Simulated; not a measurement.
Theory: DFT PBE, scalar-relativistic, plane waves, PAW. All cells share a 420 eV cutoff and Γ-centred k meshes spaced at most about 0.3 Å⁻¹ (about 0.25 or finer for metals, 2π included). No spin polarisation in the final relaxations.

Temperature and zero-point effects are left out.

Compare these two cells of BeZn5Te6, each relaxed at this level.

A.

```yaml
crystal:
  lattice:
    - [4.01874, 0.00000, 0.00000]
    - [0.00000, 4.01874, 0.00000]
    - [0.00000, 0.00000, 17.59243]
  atoms:
    - { symbol: Be, position: [0.50000, 0.50000, 0.00000] }
    - { symbol: Zn, position: [0.00000, 0.00000, 0.83600] }
    - { symbol: Zn, position: [0.00000, 0.00000, 0.16400] }
    - { symbol: Zn, position: [0.50000, 0.50000, 0.33868] }
    - { symbol: Zn, position: [0.00000, 0.00000, 0.50000] }
    - { symbol: Zn, position: [0.50000, 0.50000, 0.66132] }
    - { symbol: Te, position: [0.00000, 0.00000, 0.00000] }
    - { symbol: Te, position: [0.50000, 0.50000, 0.14244] }
    - { symbol: Te, position: [0.00000, 0.00000, 0.32125] }
    - { symbol: Te, position: [0.50000, 0.50000, 0.50000] }
    - { symbol: Te, position: [0.00000, 0.00000, 0.67875] }
    - { symbol: Te, position: [0.50000, 0.50000, 0.85756] }
```

B.

```yaml
crystal:
  lattice:
    - [4.30341, 0.00000, 0.00000]
    - [0.00000, 4.30341, 0.00000]
    - [0.00000, 0.00000, 18.34264]
  atoms:
    - { symbol: Be, position: [0.00000, 0.00000, 0.00000] }
    - { symbol: Zn, position: [0.50000, 0.50000, 0.15798] }
    - { symbol: Zn, position: [0.00000, 0.00000, 0.32894] }
    - { symbol: Zn, position: [0.50000, 0.50000, 0.50000] }
    - { symbol: Zn, position: [0.00000, 0.00000, 0.67106] }
    - { symbol: Zn, position: [0.50000, 0.50000, 0.84202] }
    - { symbol: Te, position: [0.50000, 0.00000, 0.07178] }
    - { symbol: Te, position: [0.00000, 0.50000, 0.24341] }
    - { symbol: Te, position: [0.50000, 0.00000, 0.41447] }
    - { symbol: Te, position: [0.00000, 0.50000, 0.58553] }
    - { symbol: Te, position: [0.50000, 0.00000, 0.75659] }
    - { symbol: Te, position: [0.00000, 0.50000, 0.92822] }
```

Problem. Which would you expect to be lower, and how large is the difference?

Solution. B is lower, by 0.32 eV/atom. A has Be and Zn ordered on rock salt sites, space group P4/mmm (No. 123), 23.7 Å³/atom and no gap on its mesh; B has Be and Zn ordered on zinc blende sites, space group P-4m2 (No. 115), 28.3 Å³/atom and a gap of 1.35 eV. Counting Te atoms around Be and Zn (those within 1.25 times the shortest such distance or 1.15 times the sum of covalent radii; a plus sign parts nearer from farther groups; a slash parts the counts of unlike sites), A has Be 2+4, Zn 4+2/5+1/6 and B has Be 4, Zn 4. The lower one is the more open, so pressure narrows the difference. In A, around Be lie 2 Te at 2.51 Å and 4 Te at 2.84 Å; around Zn on a site of symmetry 4mm lie 6 Te at 2.77–2.89 Å; around Te on a site of symmetry 4/mmm lie 4 Be at 2.84 Å and 2 Zn at 2.89 Å; 5 more sites not described. In B, Be has 4 Te at 2.52 Å; Zn on a site of symmetry 2mm has 4 Te at 2.66–2.67 Å; Te on its first site is surrounded by 2 Be at 2.52 Å and 2 Zn at 2.67 Å; 4 more sites not described. Both come from invented guesses.

These runs have no spin–orbit coupling, which can matter for Te. Kohn–Sham gaps at this level usually fall short of measured ones. The missing spin–orbit coupling can work the other way here. With atoms moved at random, P-4m2 came back. Other cells relaxed within their symmetry can be saddle points.

Run times: of two of the runs behind this (PBE cell relaxation; inputs of 12 atoms), the shorter took 2.2 min of wall time and the longer 5.5 min, on one thread of AMD EPYC 9R45 (Zen 5). Launch command: `dft run input.yaml --threads 1 --pin off --max-ram 2560MiB --backend cpu --events-out ev --progress --plain --runs-dir out`. The hosts were shared, so the times are rough. The program was a development build.
